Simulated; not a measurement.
Structure: NaGaTe2, ordered on the zincblende lattice (I-42d) with 8 atoms a cell, at its r2SCAN minimum. The symmetry is I-42d (No. 122, tetragonal); conventional cell a = 7.146 Å, c = 10.613 Å, 33.87 Å³ an atom. Na has 4 Te at 3.12 Å; Te has 2 Ga at 2.62 Å and 2 Na at 3.12 Å; Ga has 4 Te at 2.62 Å.

```yaml
crystal:
  lattice:
    - [-3.57311, 3.57311, 5.30652]
    - [3.57311, -3.57311, 5.30652]
    - [3.57311, 3.57311, -5.30652]
  atoms:
    - { symbol: Na, position: [0.00000, 0.00000, 0.00000] }
    - { symbol: Te, position: [0.37500, 0.43028, 0.55528] }
    - { symbol: Na, position: [0.75000, 0.25000, 0.50000] }
    - { symbol: Te, position: [0.18028, 0.62500, 0.05528] }
    - { symbol: Ga, position: [0.50000, 0.50000, 0.00000] }
    - { symbol: Te, position: [0.87500, 0.81972, 0.44472] }
    - { symbol: Ga, position: [0.25000, 0.75000, 0.50000] }
    - { symbol: Te, position: [0.56972, 0.12500, 0.94472] }
```

3 runs of the program on this cell differ in the functional (and in the settings that go with it). Levels are in eV from each run's valence top; v1 is the last filled band, c1 the first empty one.

Run A, mean stress 0.0 GPa (compression positive):
```tsv
point	v5	v3	v1	c1	c2	c3
Γ	-1.34	-0.49	0.00	1.98	2.92	2.92
X	-1.49	-0.84	-0.54	2.35	2.35	3.84
P	-1.66	-0.79	-0.62	2.42	2.42	3.65
```

Run B, mean stress +1.0 GPa (compression positive):
```tsv
point	v5	v3	v1	c1	c2	c3
Γ	-1.31	-0.47	0.00	1.49	2.53	2.62
X	-1.45	-0.82	-0.52	2.01	2.01	3.40
P	-1.63	-0.77	-0.60	2.10	2.10	3.20
```

Run C, mean stress +0.1 GPa (compression positive):
```tsv
point	v5	v3	v1	c1	c2	c3
Γ	-1.44	-0.50	0.00	2.30	3.29	3.32
X	-1.56	-0.90	-0.59	2.77	2.77	4.20
P	-1.71	-0.86	-0.67	2.86	2.86	3.98
```

Problem. Match the runs to PBE, r2SCAN, HSE06.

Solution. A is r2SCAN, B is PBE, C is HSE06. In order of the gap: PBE 1.49, r2SCAN 1.98, HSE06 2.30 eV.

The cell comes from a prototype generator: it can be a known phase or a hypothetical one. Spin polarisation is off.

Spin-orbit coupling is left out, which matters wherever the heavy atoms make up the band edges.

The program warns that its thresholds are loose for a hybrid's stress.

Wall-clock times with 8 atoms in the input: r2SCAN single point, 47 s on 2 threads; PBE band structure, 50 s on 2 threads; r2SCAN relaxation, 2 min on 2 threads; PBE relaxation, 3.4 min on 2 threads; HSE06 single point, 4.2 min on one NVIDIA H100 GPU, with 2 threads. They ran on 2 threads of AMD EPYC 7R13 (Zen 3), plus one NVIDIA H100 GPU for one of the runs. This isn't a like-for-like benchmark. The hosts were shared with other jobs. The program was a development build.
